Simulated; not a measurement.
```yaml
crystal:
  lattice:
    - [1.35100, 0.78000, 4.56767]
    - [-1.35100, 0.78000, 4.56767]
    - [0.00000, -1.56000, 4.56767]
  atoms:
    - { symbol: Al, position: [0.00000, 0.00000, 0.00000] }
    - { symbol: Li, position: [0.50000, 0.50000, 0.50000] }
    - { symbol: O, position: [0.25000, 0.25000, 0.25000] }
    - { symbol: O, position: [0.75000, 0.75000, 0.75000] }
```

| Property | Result |
| --- | --- |
| orbitals | PBE |
| datasets | hard PAW set made for 700 eV |
| k mesh | 4×4×4 |
| empty bands | 186 |
| response cutoff | 200 eV |
| wave cutoff | 700 eV |
| frequencies | plasmon pole, fitted at 0 and 27.64i eV |
| q → 0 term | analytic weight of Carrier, Rohra and Görling |
| band sums | cut at the band count |

Program: an electronic-structure code. The Kohn-Sham gap (direct at Γ) is 6.71 eV.

**Question.** What G0W0 gap follows between the same band edges?

**Answer.** 9.58 eV, a change of +2.86 eV. The valence edge moves by -1.46 eV (Z = 0.81) and the conduction edge by +1.40 eV (Z = 0.84).

The cell is a model at fixed atoms and needn't be the relaxed known crystal. The mesh is coarse, so these are values at the stated settings, not converged ones. Band sums or response are cut, so the gap isn't at its basis limit. The gap is read on the mesh, and the crystal's band edges can lie off it.
